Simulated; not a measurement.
The cell below belongs to a search over invented structures; it isn't taken from experiment.

Input and command of a plane-wave DFT calculation:

```yaml
crystal:
  lattice:
    - [4.44240074, 0.0, 0.0]
    - [-2.22120037, 3.8472319, 0.0]
    - [0.0, 0.0, 4.92539848]
  atoms:
    - { symbol: Ta, position: [0.33333333, 0.66666667, 0.7352994] }
    - { symbol: Ta, position: [0.66666667, 0.33333333, 0.2647006] }
    - { symbol: O, position: [0.5, 0.0, 0.0] }
    - { symbol: O, position: [0.0, 0.5, 0.0] }
    - { symbol: O, position: [0.5, 0.5, 0.0] }
    - { symbol: O, position: [0.0, 0.0, 0.5] }
    - { symbol: O, position: [0.0, 0.0, 0.0] }
basis:
  ecutwfc: 420
kpoints:
  mp_grid: { grid: [6, 6, 4] }
hamiltonian:
  xc: pbe
scf:
  occupations: { method: gaussian, width: 0.1 }
  lower_state_search: "off"
output:
  forces: true
  stress: true
  eigenvalues: true
relax:
  adjacent_minimum: "off"
  f_tol: 0.04
  max_steps: 70
  cell: { stress_tol: 0.4 }
```

```bash
dft run input.yaml --threads 1 --pin off --max-ram 2560MiB --backend cpu --events-out ev --progress --plain --runs-dir out
```

Processor: Intel(R) Xeon(R) Processor @ 2.50GHz (Skylake/Cascade Lake), 1 thread, on a host shared with other jobs.

Q: Estimate time, memory and problem size.

A: About 3.3 min, peak memory 0.4 GiB. It solves 35 bands at 24 k points (after reduction by symmetry) with about 1409 plane waves (on the last cell), in 169 SCF iterations over 21 ionic steps.
